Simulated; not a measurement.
## How far is this Zn3CdSe4 from the hull?

The calculation used DFT PBE, scalar-relativistic, plane waves, PAW. All cells share a 420 eV cutoff and Γ-centred k meshes spaced at most about 0.3 Å⁻¹ (2π included). No spin polarisation.

Formation energies are uncorrected and refer to the elements' standard structures at the same level.

These are static total energies at zero pressure. The reference form of Se is held partly by dispersion forces, which this level lacks.

The competitors are the elements and 8 reference phases of this chemical system (from databases or known types: CdSe, CdSe2, Zn3CdSe4, Zn4CdSe5, ZnCd3Se4, ZnCdSe2, ZnSe, ZnSe2), relaxed at the same level; other known phases may be missing.

The candidate was reached from: Zn and Cd ordered on zinc blende sites.

```yaml
crystal:
  lattice:
    - [-2.92542, 2.92542, 5.83336]
    - [2.92542, -2.92542, 5.83336]
    - [2.92542, 2.92542, -5.83336]
  atoms:
    - { symbol: Zn, position: [0.25000, 0.75000, 0.50000] }
    - { symbol: Zn, position: [0.75000, 0.25000, 0.50000] }
    - { symbol: Zn, position: [0.50000, 0.50000, 0.00000] }
    - { symbol: Cd, position: [0.00000, 0.00000, 0.00000] }
    - { symbol: Se, position: [0.39394, 0.86738, 0.00000] }
    - { symbol: Se, position: [0.86738, 0.39394, 0.00000] }
    - { symbol: Se, position: [0.13262, 0.13262, 0.52656] }
    - { symbol: Se, position: [0.60606, 0.60606, 0.47344] }
```

The lowest competing mixture at this composition:

```
phase      space group             source  share of atoms  ΔE_f (eV/atom)
 CdSe  F-43m (No. 216)  Materials Project          0.2500          -0.633
 ZnSe  F-43m (No. 216)  Materials Project          0.7500          -0.713
```

Problem. What are the hull's energy here, the candidate's formation energy and its margin?

Solution. The hull lies at -0.693 eV/atom, the weighted sum of the last column. The candidate has -0.686 eV/atom, which is 7 meV/atom above it. The candidate matches no cell in the subsets of the Crystallography Open Database and the Materials Project at hand. Such a margin is small enough for a metastable phase. Whether it is a true minimum wasn't tested by phonons.
